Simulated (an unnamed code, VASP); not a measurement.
## Two plane-wave programs on CaF2

```xyz
3
Lattice="0.0000 2.6206 2.6206 2.6206 0.0000 2.6206 2.6206 2.6206 0.0000" Properties=species:S:1:pos:R:3 pbc="T T T"
Ca    0.0000    0.0000    0.0000
F     1.3103    1.3103    1.3103
F     3.9308    3.9308    3.9308
```

Alike in both runs: task relaxation of cell and atoms; functional PBE; k mesh 12 × 12 × 12; occupations fermi-dirac, width 0.03 eV; no spin polarisation.

|  | VASP | unnamed code |
| --- | --- | --- |
| version | VASP 6.6.1 | unnamed code |
| potentials or method | VASP PAW PBE potentials, release 64 (Ca_sv, F) | PAW with the unnamed code's default frozen-core files, scalar-relativistic |
| plane-wave cutoff (eV) | 600 | 420 |
| valence electrons in the cell | 24 | 24 |

VASP gave:

* relaxed volume (Å³/atom): 14.00
* relaxed cell length with the largest relative difference (Å): 3.902
* energy change over the relaxation (meV/atom): -91

Problem. Estimate the unnamed code's values.

Solution. Relaxed volume (Å³/atom): 13.95; relaxed cell length with the largest relative difference (Å): 3.897; energy change over the relaxation (meV/atom): -87.

Caveats: the volume moved by over 15 %. A k mesh can miss the band edges.
